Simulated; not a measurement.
All numbers below come from DFT PBE, scalar-relativistic, plane waves, PAW. Settings: cutoff 420 eV, Γ-centred meshes spaced at most about 0.3 Å⁻¹, and about 0.25 Å⁻¹ or finer for metals (2π included), Gaussian smearing. No spin polarisation.

Temperature and zero-point effects are left out.

Problem. Which of these relaxed structures of TiAl3F is the lowest in energy?
1.

```xyz
5
Lattice="4.2495 0.0000 0.0000 0.0000 4.2495 0.0000 0.0000 0.0000 4.2495" Properties=species:S:1:pos:R:3 pbc="T T T"
Ti    0.0000    0.0000    0.0000
Al    0.0000    2.1248    2.1248
Al    2.1248    0.0000    2.1248
Al    2.1248    2.1248    0.0000
F     2.1248    2.1248    2.1248
```

2.

```xyz
5
Lattice="2.4334 -4.5225 0.0000 2.4334 4.5225 0.0000 0.0000 0.0000 5.2169" Properties=species:S:1:pos:R:3 pbc="T T T"
Ti    0.0000    0.0000    0.0000
Al    2.4334    1.9315    0.0000
Al    2.4334   -1.9315    0.0000
Al    0.0000    0.0000    2.6084
F     2.4334    0.0000    0.0000
```

3.

```xyz
5
Lattice="2.9448 0.0000 0.0000 0.0000 2.9448 0.0000 0.0000 0.0000 10.5819" Properties=species:S:1:pos:R:3 pbc="T T T"
Ti    1.4724    1.4724    5.2909
Al    0.0000    0.0000    0.0000
Al    1.4724    1.4724    2.6049
Al    1.4724    1.4724    7.9770
F     1.4724    1.4724    0.0000
```

Solution. 1. The next of these, cell 2, lies 0.40 eV/atom higher. Forms: cell 1 antiperovskite type, Pm-3m; cell 2 Cmmm; cell 3 P4/mmm. Counting Al or Ti atoms around F (for each partner element, those within 1.25 times its shortest distance or 1.15 times the sum of covalent radii, where it is the nearest in units of that sum or under 1.3; the shortest distance is added where it is long for a bond): cell 1 has F 6 from 2.1 Å; cell 2 has F 4; cell 3 has F 4. All come from invented guesses. The lowest form computed isn't among them: it has space group P6/mmm (No. 191), 20.6 Å³/atom and lies 114 meV/atom below the best shown.

Cells relaxed within their symmetry can be saddle points. Some candidate types were left out of the draw beforehand, so a known form may be missing.
